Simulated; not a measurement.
LaBe₂: a bulk modulus from differences

The cell was found from a structure generator's guess, not taken from experiment.

All numbers below come from DFT PBE, scalar-relativistic, plane waves, PAW. Plane waves to 420 eV, a 12×12×6 mesh through Γ for the 6-atom cell and 0.01 eV Gaussian smearing; no spin polarisation.

```
La Be
1.0
     4.13200    0.00000    0.00000
    -2.06600    3.57842    0.00000
     0.00000    0.00000    8.24578
La Be
2 4
Direct
  0.00000 0.00000 0.72783
  0.33333 0.66667 0.12469
  0.50041 0.49959 0.45356
  0.50041 0.00081 0.45356
  0.99919 0.49959 0.45356
  0.00000 0.00000 0.37022
```

The cell was set to several volumes, with shape and atoms relaxed at each where symmetry leaves them free. Pressure is positive in compression, and energies count from the lowest row. No row has a gap on its mesh.

```tsv
row	V (Å³/atom)	P (GPa)	ΔE (meV/atom)
1	17.882	5.06	37.0
2	18.492	?	?
3	19.101	2.36	8.8
4	19.711	1.11	2.2
5	20.320	0.04	0.0
6	20.930	-1.02	2.0
7	21.540	-1.87	7.4
8	22.352	-2.60	18.9
```

Problem. Find B = −V·ΔP/ΔV from rows 4 and 6 and from rows 1 and 3, and from the two its slope B′ and its value B0 at zero pressure.

Solution. Rows 4 and 6 give −(19.711 + 20.930)/2 × (-1.02 − (1.11))/(20.930 − 19.711) = 35.5 GPa at a mean pressure of 0.05 GPa. Rows 1 and 3 give −(17.882 + 19.101)/2 × (2.36 − (5.06))/(19.101 − 17.882) = 41.0 GPa at a mean pressure of 3.71 GPa. So B′ = (41.0 − 35.5)/(3.71 − (0.05)) = 1.50 and B0 = 35.5 − 1.50 × (0.05) = 35.4 GPa. A third-order Birch–Murnaghan fit to all the energies gives B0 = 34.1 GPa and B′ = 2.8.

Problem. Estimate the pressure and energy of row 2.

Solution. From row 5, V0 = 20.320 × (1 + (0.04)/35.4) = 20.343 Å³/atom. Murnaghan's form P = (B0/B′)·[(V0/V)^B′ − 1] gives (35.4/1.50) × [(20.343/18.492)^1.50 − 1] = 3.63 GPa; the computed pressure is 3.72 GPa, so the estimate is off by -0.09 GPa. The work of compression from row 3, with the mean of the two pressures, gives ΔE = 8.8 + (3.63 + 2.36)/2 × (19.101 − 18.492)/160.2 × 1000 = 20.2 meV/atom (1 eV/Å³ = 160.2 GPa); the computed value is 20.3 meV/atom.

The zero gap may come from the functional, which often closes small gaps, or the cell may be a true semimetal. All volumes keep the k mesh of the relaxed cell. A later test with randomly moved atoms came back to the same energy, though modes that don't fit the test's cell weren't probed.

Wall time of the runs with 6 atoms in the input, where recorded: PBE cell relaxation (2 runs), 54 s to 3.2 min each; PBE fixed-volume relaxation (7 runs), 2.3 to 3 min each. They ran on one thread of Intel Xeon at 2.7 GHz. Launch command: `dft run input.yaml --threads 1 --pin off --max-ram 2560MiB --backend cpu --events-out ev --progress --plain --runs-dir out`. This isn't a like-for-like benchmark. The hosts were shared, and the program was a development build.
